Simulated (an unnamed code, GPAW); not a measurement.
# Geometry or basis: what sets the conductance of a Ru chain with one N atom in line, part 2 of 3

Aim: the conductance of a Ru chain with one N atom in line after relaxation, and whether geometry, basis or functional moves it most.

GPAW 26.7.0 and the unnamed code; unnamed-code plane waves; relaxation of the junction with the lead ends held; PAW set soft_1 (the session's first sound run).

So far. Step 2 (Relaxation): The relaxation lowered the energy of the cell by 0.761 eV.

## 3. Plane waves, PBE

A plane-wave run comes first: its basis does not favour the atoms, so it serves as the reference for the orbital bases.

This step: unnamed-code plane waves; Landauer transmission by layers, zero bias; PAW set soft_1 (unnamed code).

Contents of input.yaml:

```yaml
crystal:
  lattice:
    - [9.0, 0.0, 0.0]
    - [0.0, 9.0, 0.0]
    - [0.0, 0.0, 37.1688]
  atoms:
    - { symbol: Ru, position: [0.5, 0.5, 0.030267321] }
    - { symbol: Ru, position: [0.5, 0.5, 0.0908019629] }
    - { symbol: Ru, position: [0.5, 0.5, 0.1513366049] }
    - { symbol: Ru, position: [0.5, 0.5, 0.2118712469] }
    - { symbol: Ru, position: [0.5, 0.5, 0.2724058888] }
    - { symbol: Ru, position: [0.5, 0.5, 0.3329405308] }
    - { symbol: Ru, position: [0.5479275638, 0.4820957853, 0.3940329234] }
    - { symbol: Ru, position: [0.4599464742, 0.515898489, 0.4517472454] }
    - { symbol: "N", position: [0.4998095566, 0.5002727448, 0.5000188064] }
    - { symbol: Ru, position: [0.5399009311, 0.4854503336, 0.548288873] }
    - { symbol: Ru, position: [0.451848797, 0.519088402, 0.6060078434] }
    - { symbol: Ru, position: [0.5, 0.5, 0.6670594692] }
    - { symbol: Ru, position: [0.5, 0.5, 0.7275941112] }
    - { symbol: Ru, position: [0.5, 0.5, 0.7881287531] }
    - { symbol: Ru, position: [0.5, 0.5, 0.8486633951] }
    - { symbol: Ru, position: [0.5, 0.5, 0.9091980371] }
    - { symbol: Ru, position: [0.5, 0.5, 0.969732679] }
kpoints:
  mp_grid: { grid: [1, 1, 2] }
hamiltonian:
  xc: pbe
  pseudopotentials: { kind: paw, paw: { folder: soft_1 } }
scf:
  occupations: { method: fermi_dirac, width: 0.1 }
output:
  transmission:
    leads: [[0, 1]]
    e_range: [-2, 2]
    de: 0.025
    kmesh: [1, 1]
    reduced_basis: true
  write_potential: true
  write_density: true
  volumetric_format: npy
```

The run is started by

```sh
$ dft run input.yaml --threads 4 --pin off --max-ram 8192MiB --backend cpu --events-out ev --progress --plain --runs-dir out
```

Numbers of over 12 decimals in the logs are rounded to 6 here.

The log of the run:

```text
[...]
Crystal: 17 atoms, lattice volume = 3010.673 Å³
Basis set: ecut = 420 eV, 58817 PW (Γ)
Bands: 157, of which v1, the nominal top of the filled ones, is band 131 counted from 1 (130 counted from 0)
Symmetry: 1 space group operations
[...]
k-points: 2
[...]
SCF iter   1: F=—  HF=-94383.155776 eV  |F-HF|=—  |Δ(HF+E_count)|=         —  Δρ=2.57e-2  dr2=2.36e1  ethr=3.10e-3  ⟨swp⟩=6.0  Hψ=1144  notcnv=0
[...]
SCF iter  11: F=-94378.978397 eV  HF=-94378.978397 eV  |F-HF|=3.08e-8  |Δ(HF+E_count)|=   1.55e-7  Δρ=9.62e-7  dr2=4.43e-8  ethr=3.83e-11  ⟨swp⟩=2.0  Hψ=813  notcnv=0
SCF 1 converged in 11 iterations: F = -94378.978397 eV  dr2 = 4.43e-8
[...]
transmission: 46 of 276 steps passed
transmission: 92 of 276 steps passed
[...]
transmission: 276 of 276 steps passed
WARN: The output density's exchange-correlation potential varies sharply where the density is thin. Do not read a vacuum level from v_tot or v_xc, or from such a field of the output density. On a cell that repeats whose density bears no net charge and no dipole along the vacuum's axis use v_es (v_loc + v_h of the components); under efield.dipole_correction with no amplitude use v_es + v_field, which holds any externa [...]
SCF converged after 11 iterations
Free energy (F): -94378.978397 eV
[...]
Internal energy: -94377.269828 eV  (E = F + TS)
E sigma→0 (E₀):  -94378.124113 eV
Entropy (-TS):   -1.708569 eV (-100.504 meV/atom)
Fermi energy:    -2.952169 eV
[...]
--- Band table (eV) ---
  k-point 0: bands = [... 127 lower, -3.0343, -3.0162, -2.9643, -2.9219, -2.9198, -2.8537, -2.8378, -2.7599, ... 22 higher]
  k-point 1: bands = [... 127 lower, -3.0608, -3.0197, -2.9988, -2.9591, -2.9124, -2.9043, -2.8184, -2.8178, ... 22 higher]
--- Transmission ---
  basis      : 717 plane waves across, 46 finite elements along
  points     : 1, standing for a mesh of 1 x 1
  filling    : by the input's occupations and mesh, since the crystals that have channels conduct as metals do. If one of these is a semiconductor, that mesh has misplaced its level
  energies   : 161 from -2.000000 to 2.000000 eV about the Fermi level, 0.025000 eV apart; the leads are filled to 0.000000 eV, and channels, transmission and decay are at 0.000000 eV
  crystal 0  : Ru1, at the sites [0, 1], period 2.2500 Å, over 27.00 Å; its Hamiltonian steps by up to 0.7 meV
    offset         : up to 0.0000 Å between an atom of the period and one for which it stands
    filled         : 15.1 meV under the level at which it is neutral
    channels       : 6.000000e0 a spin
    conductance    : 5.7389e14 S/m² at 300 K; may be off by some 0.0 % by where its bands' edges are placed, 0.0 % from the distance to neutral
  junction   : crystal 0 to crystal 0, 0.70 to 35.62 Å
    transmission   : 2.593650e0 a spin
    error estimate : 7.770013e-4 a spin from the reduction of the transverse basis, at the most 8.600370e-3 at -1.550000 eV
    conductance    : 2.4774e14 S/m² at 300 K (2.4774e14 on every other energy)
    error estimate : 0.0 % from the energy spacing and 0.0 % from band edges of the leads and from resonances (wavevectors taken as independent; lower de), 0.0 % from the reduction of the transverse basis, 0.0 % from the steps of its leads' Hamiltonians or their offsets (lay more layers), 0.2 % from the distance to neutral
    resistance     : 2.2939e-3 Ω µm² beyond half of each lead's own
```

Elapsed: 1.9 min, on 4 threads of Intel Xeon Platinum 8375C at 2.90GHz (Ice Lake), shared host; peak memory 4.5 GiB.

This step gave:

- free energy: -94378.9784 eV
- lead level: 0 eV from the Fermi level
- transmission at the Fermi level (one spin): 2.594
- open channels of the lead at the Fermi level (one spin): 6
- step of the potential along the lead: 0.7 meV
- offset of the lead: 0 Å
- filling of the lead less its bulk value, in size: 15.1 meV
- conductance: 2.590 G₀

One spin. Transmission, zone mean against energy, zero at the Fermi level:

| energy (eV) | transmission, zone mean |
| --- | --- |
| -2.000 | 2.30 |
| -1.900 | 2.34 |
| -1.800 | 2.37 |
| -1.700 | 2.38 |
| -1.675 | 2.38 |
| -1.600 | 2.37 |
| -1.500 | 2.36 |
| -1.400 | 2.34 |
| -1.300 | 2.27 |
| -1.200 | 2.38 |
| -1.100 | 2.49 |
| -1.000 | 2.61 |
| -0.900 | 2.71 |
| -0.800 | 2.75 |
| -0.700 | 2.69 |
| -0.600 | 2.56 |
| -0.500 | 2.46 |
| -0.400 | 2.43 |
| -0.300 | 2.47 |
| -0.200 | 2.51 |
| -0.100 | 2.55 |
| 0.000 | 2.59 |
| 0.100 | 2.61 |
| 0.200 | 2.45 |
| 0.275 | 2.83 |
| 0.300 | 2.82 |
| 0.400 | 2.63 |
| 0.500 | 2.46 |
| 0.600 | 2.32 |
| 0.700 | 2.21 |
| 0.800 | 2.12 |
| 0.900 | 2.05 |
| 1.000 | 1.98 |
| 1.100 | 1.92 |
| 1.200 | 1.87 |
| 1.300 | 1.85 |
| 1.400 | 1.86 |
| 1.500 | 1.90 |
| 1.600 | 1.95 |
| 1.700 | 1.95 |
| 1.800 | 1.93 |
| 1.900 | 1.90 |
| 2.000 | 1.78 |

One spin. Table of open channels, zone mean by energy, zero at the Fermi level:

| energy (eV) | open channels, zone mean |
| --- | --- |
| -2.000 | 3 |
| -1.900 | 3 |
| -1.800 | 3 |
| -1.700 | 3 |
| -1.600 | 3 |
| -1.500 | 3 |
| -1.400 | 3 |
| -1.300 | 5 |
| -1.200 | 5 |
| -1.100 | 6 |
| -1.000 | 6 |
| -0.900 | 6 |
| -0.800 | 6 |
| -0.700 | 6 |
| -0.600 | 6 |
| -0.500 | 6 |
| -0.400 | 6 |
| -0.300 | 6 |
| -0.200 | 6 |
| -0.100 | 6 |
| 0.000 | 6 |
| 0.100 | 6 |
| 0.200 | 6 |
| 0.300 | 4 |
| 0.400 | 4 |
| 0.500 | 4 |
| 0.600 | 4 |
| 0.700 | 4 |
| 0.800 | 4 |
| 0.900 | 4 |
| 1.000 | 4 |
| 1.100 | 4 |
| 1.200 | 4 |
| 1.300 | 4 |
| 1.400 | 4 |
| 1.500 | 4 |
| 1.600 | 4 |
| 1.700 | 4 |
| 1.800 | 3 |
| 1.900 | 3 |
| 2.000 | 3 |

Crystal 0, spin -, k parallel (0, 0); distinct values, listed up to 1.5 1/Å. Table of Im kz of the slowest decaying states by energy, zero at the Fermi level:

| energy (eV) | decay 1 (Å⁻¹) | decay 2 (Å⁻¹) | decay 3 (Å⁻¹) | decay 4 (Å⁻¹) |
| --- | --- | --- | --- | --- |
| -2.000 | 0.501 | 0.609 | 0.610 | 1.26 |
| -1.800 | 0.436 | 0.519 | 0.520 | 1.24 |
| -1.600 | 0.360 | 0.403 | 0.404 | 1.22 |
| -1.400 | 0.224 | 0.226 | 0.263 | 1.20 |
| -1.200 | 0.0954 | 1.18 | 1.18 | 1.25 |
| -1.000 | 1.15 | 1.15 | 1.22 | 1.33 |
| -0.800 | 1.13 | 1.13 | 1.20 | 1.31 |
| -0.600 | 1.11 | 1.11 | 1.18 | 1.29 |
| -0.400 | 1.08 | 1.08 | 1.16 | 1.27 |
| -0.200 | 1.06 | 1.06 | 1.13 | 1.25 |
| 0.000 | 1.03 | 1.03 | 1.11 | 1.23 |
| 0.200 | 1.01 | 1.01 | 1.09 | 1.20 |
| 0.400 | 0.280 | 0.280 | 0.983 | 0.983 |
| 0.600 | 0.393 | 0.393 | 0.956 | 0.956 |
| 0.800 | 0.473 | 0.473 | 0.929 | 0.929 |
| 1.000 | 0.535 | 0.535 | 0.902 | 0.902 |
| 1.200 | 0.586 | 0.586 | 0.874 | 0.874 |
| 1.400 | 0.629 | 0.629 | 0.845 | 0.845 |
| 1.600 | 0.667 | 0.815 | 0.815 | 0.898 |
| 1.800 | 0.0942 | 0.700 | 0.700 | 0.785 |
| 2.000 | 0.185 | 0.729 | 0.729 | 0.755 |

Crystal 0, spin -, k parallel (0, 0). Table of Re kz of states that move upwards by energy, zero at the Fermi level:

| energy (eV) | channel 1 (Å⁻¹) | channel 2 (Å⁻¹) | channel 3 (Å⁻¹) | channel 4 (Å⁻¹) | channel 5 (Å⁻¹) | channel 6 (Å⁻¹) |
| --- | --- | --- | --- | --- | --- | --- |
| -2.0000 | -0.759 | -0.758 | 0.628 | - | - | - |
| -1.7500 | -0.713 | -0.713 | 0.656 | - | - | - |
| -1.5000 | -0.669 | -0.669 | 0.684 | - | - | - |
| -1.2500 | -0.627 | -0.627 | 0.194 | 0.196 | 0.712 | - |
| -1.0000 | -0.586 | -0.586 | 0.225 | 0.443 | 0.444 | 0.741 |
| -0.7500 | -0.546 | -0.546 | 0.353 | 0.611 | 0.611 | 0.772 |
| -0.5000 | -0.507 | -0.506 | 0.444 | 0.759 | 0.759 | 0.805 |
| -0.2500 | -0.467 | -0.467 | 0.518 | 0.839 | 0.907 | 0.907 |
| 0.0000 | -0.428 | -0.428 | 0.579 | 0.877 | 1.08 | 1.08 |
| 0.2500 | -0.389 | -0.389 | 0.632 | 0.918 | - | - |
| 0.5000 | -0.350 | -0.350 | 0.679 | 0.963 | - | - |
| 0.7500 | -0.310 | -0.310 | 0.719 | 1.01 | - | - |
| 1.0000 | -0.270 | -0.269 | 0.756 | 1.07 | - | - |
| 1.2500 | -0.228 | -0.228 | 0.789 | 1.14 | - | - |
| 1.5000 | -0.184 | -0.184 | 0.819 | 1.22 | - | - |
| 1.7500 | -0.138 | -0.138 | 0.847 | - | - | - |
| 2.0000 | -0.0882 | -0.0877 | 0.874 | - | - | - |

The electrostatic potential energy of an electron (with the applied field's), less the Fermi level, planar mean oscillates, so the rows of the table below give means over windows of 2.23 Å about each position, cut where the curve ends. Its first 14 maxima inside the range that stand out by 2 % of the span (Å: eV): 2.2: 4.62, 4.5: 4.61, 6.7: 4.60, 9.1: 4.60, 11.3: 4.58, 13.5: 4.57, 15.8: 4.34, 17.8: 4.57, 19.3: 4.57, 21.4: 4.34, 23.6: 4.57, 25.9: 4.58, 28.1: 4.60, 30.5: 4.60. Its first 14 minima: 1.2: 2.54, 3.4: 2.53, 5.6: 2.52, 7.9: 2.51, 10.1: 2.52, 12.3: 2.48, 14.7: 2.47, 16.8: 2.39, 18.6: 4.09, 20.4: 2.39, 22.4: 2.47, 24.8: 2.48, 27.1: 2.52, 29.3: 2.51.

Electrostatic potential energy of an electron (with the applied field's), less the Fermi level, planar mean against z; means over each step:

| z (Å) | electrostatic potential energy of an electron (with the applied field's), less the Fermi level, planar mean (eV) |
| --- | --- |
| 1.11 | 3.60 |
| 3.34 | 3.60 |
| 5.57 | 3.59 |
| 7.80 | 3.59 |
| 10.03 | 3.59 |
| 12.26 | 3.55 |
| 14.49 | 3.51 |
| 16.72 | 3.44 |
| 18.95 | 4.16 |
| 21.18 | 3.36 |
| 23.41 | 3.57 |
| 25.64 | 3.58 |
| 27.87 | 3.61 |
| 30.10 | 3.60 |
| 32.33 | 3.61 |
| 34.56 | 3.61 |
| 36.79 | 3.25 |

The valence density, planar mean oscillates, so the rows of the table below give means over windows of 2.23 Å about each position, cut where the curve ends. Its first 14 maxima inside the range that stand out by 2 % of the span (Å: e/Å³): 1.2: 0.176, 3.4: 0.178, 5.6: 0.178, 7.9: 0.178, 10.1: 0.179, 12.3: 0.178, 14.7: 0.176, 16.8: 0.180, 18.6: 0.0595, 20.4: 0.180, 22.4: 0.176, 24.8: 0.178, 27.1: 0.179, 29.3: 0.178. Its first 14 minima: 2.2: 0.0257, 4.5: 0.0258, 6.7: 0.0258, 9.1: 0.0261, 11.3: 0.0258, 13.5: 0.0249, 15.8: 0.0277, 17.8: 0.0288, 19.3: 0.0288, 21.4: 0.0277, 23.6: 0.0249, 25.9: 0.0258, 28.1: 0.0261, 30.5: 0.0258.

Valence density, planar mean against z; means over each step:

| z (Å) | valence density, planar mean (e/Å³) |
| --- | --- |
| 1.11 | 0.0883 |
| 3.34 | 0.0884 |
| 5.57 | 0.0883 |
| 7.80 | 0.0883 |
| 10.03 | 0.0884 |
| 12.26 | 0.0881 |
| 14.49 | 0.0889 |
| 16.72 | 0.0883 |
| 18.95 | 0.0510 |
| 21.18 | 0.0938 |
| 23.41 | 0.0861 |
| 25.64 | 0.0873 |
| 27.87 | 0.0874 |
| 30.10 | 0.0873 |
| 32.33 | 0.0874 |
| 34.56 | 0.0875 |
| 36.79 | 0.113 |

T at the Fermi level is 2.59 of 6 open channels a spin.

## 4. GPAW, dzp

The script solves lead and junction separately, takes H and S in the orbital basis, and joins semi-infinite leads through their self-energies; the dzp basis is the working standard.

This step: GPAW LCAO, PAW setups; Landauer transmission from Green's functions with principal layers (ASE), zero bias (GPAW 26.7.0).

Contents of run.py:

```python
import json
import numpy as np
from ase import Atoms
from ase.transport.calculators import TransportCalculator
from gpaw import GPAW, FermiDirac
from gpaw.lcao.tools import get_lcao_hamiltonian
from scipy.linalg import eigh

# The junction with lead layers at both ends, along the third cell vector
device = Atoms(
    ['Ru', 'Ru', 'Ru', 'Ru', 'Ru', 'Ru', 'Ru', 'Ru', 'N', 'Ru', 'Ru', 'Ru', 'Ru', 'Ru', 'Ru', 'Ru', 'Ru'],
    positions=[
        [4.50000, 4.50000, 1.12500],
        [4.50000, 4.50000, 3.37500],
        [4.50000, 4.50000, 5.62500],
        [4.50000, 4.50000, 7.87500],
        [4.50000, 4.50000, 10.12500],
        [4.50000, 4.50000, 12.37500],
        [4.93135, 4.33886, 14.64573],
        [4.13952, 4.64309, 16.79090],
        [4.49829, 4.50245, 18.58510],
        [4.85911, 4.36905, 20.37924],
        [4.06664, 4.67180, 22.52458],
        [4.50000, 4.50000, 24.79380],
        [4.50000, 4.50000, 27.04380],
        [4.50000, 4.50000, 29.29380],
        [4.50000, 4.50000, 31.54380],
        [4.50000, 4.50000, 33.79380],
        [4.50000, 4.50000, 36.04380]],
    cell=[[9.0, 0.0, 0.0], [0.0, 9.0, 0.0], [0.0, 0.0, 37.1688]],
    pbc=True)

# One principal layer of the lead: the first 5 atoms of the device
lead = Atoms(
    ['Ru', 'Ru', 'Ru', 'Ru', 'Ru'],
    positions=[
        [4.50000, 4.50000, 1.12500],
        [4.50000, 4.50000, 3.37500],
        [4.50000, 4.50000, 5.62500],
        [4.50000, 4.50000, 7.87500],
        [4.50000, 4.50000, 10.12500]],
    cell=[[9.0, 0.0, 0.0], [0.0, 9.0, 0.0], [0.0, 0.0, 11.25]],
    pbc=True)

settings = dict(mode='lcao', basis='dzp', xc='PBE', h=0.18,
                occupations=FermiDirac(0.1), maxiter=250,
                mixer=dict(beta=0.1, nmaxold=8, weight=100.0),
                convergence=dict(density=0.0001))
energies = np.arange(-2, 2 + 1e-9, 0.025)
eta = 0.0001
n1, n2 = 1, 1
# k and -k transmit alike, so half of the mesh across the current serves
mesh = [(i, j) for i in range(n1) for j in range(n2) if (i, j) <= (-i % n1, -j % n2)]
weights = np.array([1 if (i, j) == (-i % n1, -j % n2) else 2 for i, j in mesh]) / (n1 * n2)

# [... helper functions left out ...]
fermi_lead = ground_state(lead, (1, 1, 10), 'lead.txt')
fermi_device = ground_state(device, (1, 1, 2), 'device.txt')
# [... loop over the mesh left out, but for ...]
        # Shift the lead onto the potential of the device's first layer
        shift = ((H[:, 0, 0] - H0[:, 0, 0]) / S0[0, 0]).real.mean()
# [...]
kT = 8.617333e-5 * 300
bias = [0.1, 0.2, 0.5, 1.0, 1.5, 2.0]
# [... integrals and printing left out ...]
```

The run is started by

```sh
$ OMP_NUM_THREADS=1 OPENBLAS_NUM_THREADS=1 python run.py
```

The log of the run:

```text
basis functions: device 477, principal layer 145
Fermi level: lead -3.4327 eV, device -3.4326 eV; lead shifted by 0.0065 eV
largest coupling past the next layer 2.00e-05 eV, largest misfit of the first layer 0.029 eV
  E-E_F (eV)   T (one spin)  [channel counts left out]
    -2.000    2.3465e+00
    -1.975    2.3593e+00
    -1.950    2.3710e+00
    -1.925    2.3814e+00
    -1.900    2.3906e+00
    -1.875    2.3987e+00
    -1.850    2.4055e+00
    -1.825    2.4112e+00
    -1.800    2.4157e+00
    -1.775    2.4192e+00
    -1.750    2.4217e+00
    -1.725    2.4232e+00
    -1.700    2.4239e+00
    -1.675    2.4237e+00
    -1.650    2.4229e+00
    -1.625    2.4215e+00
[...]
1.825    1.9522e+00
     1.850    1.9393e+00
     1.875    1.9201e+00
     1.900    1.8952e+00
     1.925    1.8651e+00
     1.950    1.8299e+00
     1.975    1.7898e+00
     2.000    1.7443e+00
conductance at 300 K: 2.5519 G0 a cell; thermopower -0.9923 uV/K
current from the zero-bias T(E) at 0.1 V: 19.777 uA
current from the zero-bias T(E) at 0.2 V: 39.567 uA
current from the zero-bias T(E) at 0.5 V: 98.682 uA
current from the zero-bias T(E) at 1.0 V: 195.73 uA
current from the zero-bias T(E) at 1.5 V: 290.61 uA
current from the zero-bias T(E) at 2.0 V: 382.32 uA
```

This step gave:

```yaml
conductance: 2.552 G₀
largest_coupling_past_the_next_principal_layer: 2.00e-5 eV
largest_misfit_of_the_first_principal_layer: 0.02860 eV
shift_that_aligns_the_lead: 0.006504 eV
basis_functions_of_the_junction: 477
basis_functions_of_a_principal_layer: 145
transmission_at_the_fermi_level_one_spin: 2.549
```

One spin. Transmission, zone mean against energy, zero at the Fermi level:

energy (eV), transmission, zone mean and a bar from the least value:
```
   -2.000       2.35 #################
   -1.900       2.39 ###################
   -1.800       2.42 ###################
   -1.700       2.42 ####################
   -1.600       2.42 ###################
   -1.500       2.41 ###################
   -1.400       2.39 ###################
   -1.300       2.36 ##################
   -1.250       2.54 #######################
   -1.200       2.40 ###################
   -1.100       2.51 ######################
   -1.000       2.62 #########################
   -0.900       2.71 ############################
   -0.800       2.78 ##############################
   -0.775       2.79 ##############################
   -0.700       2.78 ##############################
   -0.600       2.67 ###########################
   -0.500       2.53 #######################
   -0.400       2.45 ####################
   -0.300       2.42 ###################
   -0.200       2.49 ######################
   -0.100       2.52 ######################
    0.000       2.55 #######################
    0.100       2.60 #########################
    0.125       2.60 #########################
    0.200       2.50 ######################
    0.275       2.77 ##############################
    0.300       2.73 ############################
    0.400       2.50 ######################
    0.500       2.34 #################
    0.600       2.23 ##############
    0.700       2.14 ###########
    0.800       2.07 #########
    0.900       2.00 #######
    1.000       1.93 #####
    1.100       1.87 ####
    1.200       1.82 ##
    1.300       1.80 ##
    1.400       1.83 ##
    1.500       1.87 ####
    1.600       1.88 ####
    1.700       1.91 #####
    1.800       1.96 ######
    1.900       1.90 ####
    2.000       1.74
```

Not self-consistent under bias; the bias window is split evenly. Table of current through one cell, from the zero-bias transmission by bias:

| bias (V) | current through one cell, from the zero-bias transmission (μA) |
| --- | --- |
| 0.100 | 19.8 |
| 0.200 | 39.6 |
| 0.500 | 98.7 |
| 1.000 | 196 |
| 1.500 | 291 |
| 2.000 | 382 |

Transmission of the three most open eigenchannels against energy, zero at the Fermi level:

| energy (eV) | channel 1 | channel 2 | channel 3 |
| --- | --- | --- | --- |
| -2.000 | 0.998 | 0.940 | 0.408 |
| -1.900 | 0.998 | 0.926 | 0.467 |
| -1.800 | 0.998 | 0.904 | 0.513 |
| -1.700 | 0.997 | 0.879 | 0.548 |
| -1.600 | 0.995 | 0.855 | 0.570 |
| -1.500 | 0.990 | 0.836 | 0.581 |
| -1.400 | 0.983 | 0.825 | 0.583 |
| -1.300 | 0.970 | 0.819 | 0.572 |
| -1.200 | 0.912 | 0.835 | 0.652 |
| -1.100 | 0.915 | 0.880 | 0.717 |
| -1.000 | 0.937 | 0.915 | 0.762 |
| -0.900 | 0.939 | 0.935 | 0.821 |
| -0.800 | 0.952 | 0.928 | 0.878 |
| -0.700 | 0.973 | 0.952 | 0.824 |
| -0.600 | 0.998 | 0.930 | 0.709 |
| -0.500 | 0.982 | 0.904 | 0.603 |
| -0.400 | 0.934 | 0.921 | 0.553 |
| -0.300 | 0.966 | 0.875 | 0.538 |
| -0.200 | 0.995 | 0.827 | 0.633 |
| -0.100 | 0.974 | 0.812 | 0.704 |
| 0.000 | 0.975 | 0.827 | 0.720 |
| 0.100 | 0.984 | 0.856 | 0.735 |
| 0.200 | 0.974 | 0.882 | 0.632 |
| 0.300 | 0.979 | 0.928 | 0.811 |
| 0.400 | 0.993 | 0.934 | 0.562 |
| 0.500 | 0.997 | 0.869 | 0.467 |
| 0.600 | 0.996 | 0.798 | 0.430 |
| 0.700 | 0.978 | 0.740 | 0.422 |
| 0.800 | 0.936 | 0.698 | 0.432 |
| 0.900 | 0.866 | 0.674 | 0.459 |
| 1.000 | 0.763 | 0.666 | 0.501 |
| 1.100 | 0.677 | 0.627 | 0.560 |
| 1.200 | 0.707 | 0.636 | 0.471 |
| 1.300 | 0.757 | 0.725 | 0.318 |
| 1.400 | 0.821 | 0.818 | 0.187 |
| 1.500 | 0.911 | 0.871 | 0.0861 |
| 1.600 | 0.975 | 0.893 | 0.0160 |
| 1.700 | 0.998 | 0.907 | 9.1e-5 |
| 1.800 | 0.986 | 0.972 | 1.1e-4 |
| 1.900 | 0.995 | 0.900 | 1.2e-4 |
| 2.000 | 0.959 | 0.785 | 3.0e-4 |

At the Fermi level T is 2.55 against 2.59 in plane waves. Couplings past the next layer reach 2.0e-5 eV, small enough to drop; the matrix elements of the cell's first layer differ from the bulk lead's by up to 0.029 eV. That layer keeps its own values in the calculation, and only beyond it is the lead taken as perfect. The Fermi levels of lead and junction count from different zeros of potential, one for each periodic cell; with both set to zero, the small remaining shift is what aligns them. By hand: G = 2.552 × 77.48 μS = 198 μS, a resistance of 5.06 kΩ; at 0.1 V a linear junction would pass 19.8 μA, and the integral over the bias window gives 19.8 μA.

[end of part 2 of 3]

[Logs are printed without paths, hosts, clocks, repeated set-up lines and the standing remarks that a program may print on its own settings, such as how far it seeks lower states.]

[Hosts, paths, dates, database ids (printed as entryN), source tags and the programs' standing remarks are cut or masked in the printed files.]
